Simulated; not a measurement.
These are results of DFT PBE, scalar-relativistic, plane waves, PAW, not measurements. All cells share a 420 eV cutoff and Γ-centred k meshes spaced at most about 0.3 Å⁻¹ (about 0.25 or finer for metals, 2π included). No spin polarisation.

These are static total energies at zero pressure.

Problem. Which of these relaxed structures of TiNbTe3 is the lowest in energy?
A.

```
CELL_PARAMETERS angstrom
3.45420 1.99428 6.25678
-3.45420 1.99428 6.25678
0.00000 -3.98857 6.25678
ATOMIC_POSITIONS crystal
Ti 0.67515 0.67515 0.67515
Ti 0.32485 0.32485 0.32485
Nb 0.82753 0.82753 0.82753
Nb 0.17247 0.17247 0.17247
Te 0.90006 0.59672 0.25637
Te 0.25637 0.90006 0.59672
Te 0.59672 0.25637 0.90006
Te 0.09994 0.40328 0.74363
Te 0.74363 0.09994 0.40328
Te 0.40328 0.74363 0.09994
```

B.

```
CELL_PARAMETERS angstrom
6.67052 0.00000 0.00000
-3.33526 5.77684 0.00000
0.00000 0.00000 6.57492
ATOMIC_POSITIONS crystal
Ti 0.00000 0.00000 0.50000
Ti 0.00000 0.00000 0.00000
Nb 0.66667 0.33333 0.00000
Nb 0.33333 0.66667 0.00000
Te 0.00000 0.66082 0.73490
Te 0.66082 0.00000 0.73490
Te 0.66082 0.66082 0.26510
Te 0.33918 0.00000 0.26510
Te 0.33918 0.33918 0.73490
Te 0.00000 0.33918 0.26510
```

Solution. B. The other, A, lies 15 meV/atom higher. Forms: B P-31m; A R-3. Counting Te atoms around Nb and Ti (those within 1.25 times the shortest such distance or 1.15 times the sum of covalent radii, 1.27 where that leaves under three): B has Ti 6, Nb 6; A has Ti 6, Nb 6. Both come from invented guesses. The lowest form computed isn't among them: it has space group P2_1/m (No. 11), 24.9 Å³/atom and lies 57 meV/atom below the best shown.

The k mesh leaves some 4 meV/atom of noise in the energy of each metallic cell. These runs have no spin–orbit coupling, which can matter for Te. Cells relaxed within their symmetry can be saddle points. Some structure types and database cells were kept out of the candidates from the start, so a known form may be missing.
